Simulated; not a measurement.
All numbers below come from DFT PBE, scalar-relativistic, plane waves, PAW. Settings: cutoff 420 eV, Γ-centred meshes spaced at most about 0.3 Å⁻¹, and about 0.25 Å⁻¹ or finer for metals (2π included), Gaussian smearing. No spin polarisation in the final relaxations.

All energies are static (0 K, no zero-point motion). Both are relaxed sheets, periodic along a and b.

Two relaxed structures of TiSi:

A. Layer group p4/mmm (No. 61), a = 3.472 Å, b = 3.472 Å, γ = 90.0°, thickness 0.00 Å between the outermost nuclei. Ti at height 0.00 Å has 4 Si at 2.45 Å; Si at height 0.00 Å has 4 Ti at 2.45 Å.

B. Layer group p-6m2 (No. 78), a = 4.242 Å, b = 4.242 Å, γ = 120.0°, thickness 0.00 Å between the outermost nuclei. Ti at height 0.00 Å has 3 Si at 2.45 Å; Si at height 0.00 Å has 3 Ti at 2.45 Å.

Question: Which would you expect to be lower, and how large is the difference?

Answer: A is lower, by 0.86 eV/atom. A has layer group p4/mmm (No. 61), 6.0 Å²/atom and no gap on its mesh; B has layer group p-6m2 (No. 78), 7.8 Å²/atom and a gap of 0.40 eV. Counting Si atoms around Ti (those within 1.25 times the shortest such distance or 1.15 times the sum of covalent radii), A has Ti 4 and B has Ti 3. Even the lower one lies +0.53 eV/atom against the reference forms of the elements (uncorrected), so neither is stable at this level. Both come from invented guesses.

Kohn–Sham gaps at this level usually fall short of measured ones. Cells relaxed within their symmetry can be saddle points.

Timing: of two of the runs behind this (PBE cell relaxation; inputs of 2 atoms), the shorter took 33 s of wall time and the longer 35 s, on one thread of Arm Neoverse V1. Launch command: `dft run input.yaml --threads 1 --pin off --max-ram 2048MiB --backend cpu --events-out ev --progress --plain --runs-dir out`. The hosts were shared, and the program was a development build.
